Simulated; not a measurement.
# What DFT gives for HfGa₂

```
Hf Ga
1.0
     1.93015    3.34311    0.00000
    -1.93015    3.34311    0.00000
     0.00000    0.00000    4.01984
Hf Ga
1 2
Direct
  0.00000 0.00000 0.00000
  0.33330 0.33340 0.50000
  0.66660 0.66670 0.50000
```

Single point with PBE, no spin polarisation. Cutoff 420 eV, PAW datasets, 10×10×8 Γ-centred k mesh, fermi-dirac filling (width 0.1 eV).

Question: Describe some of the short contacts.

Answer: Ga–Ga at 2.23 Å: least valence density 0.53 e/Å³ and ELF 0.43 there. Hf–Ga at 3.00 Å: least valence density 0.20 e/Å³ and ELF 0.29 there. Both are smooth PAW fields, read partly inside the augmentation spheres.

Question: Which element gives electrons and which takes them?

Answer: Bader charges in e: Hf +1.36, Ga -0.68. In the mean Hf gives up most and Ga takes most.

Question: Metal or insulator?

Answer: It is a metal, with about 0.24 states/eV a cell as the mean within 0.25 eV of the Fermi level, mostly Hf d (82 %) and Ga p (15 %).

Question: Is it stable against the elements?

Answer: -0.12 eV an atom against the elements' usual phases (free molecules for gases, crystals otherwise, with no correction for O₂ or N₂), so it is bound against them; other compounds may still compete. Relaxing would lower it.

Origin: a known structure type with other elements, at an estimated volume, so it need not be a known compound.

The run behind this (3 atoms in its input) took 18 s of wall time on one thread (processor not recorded). The program was a development build.
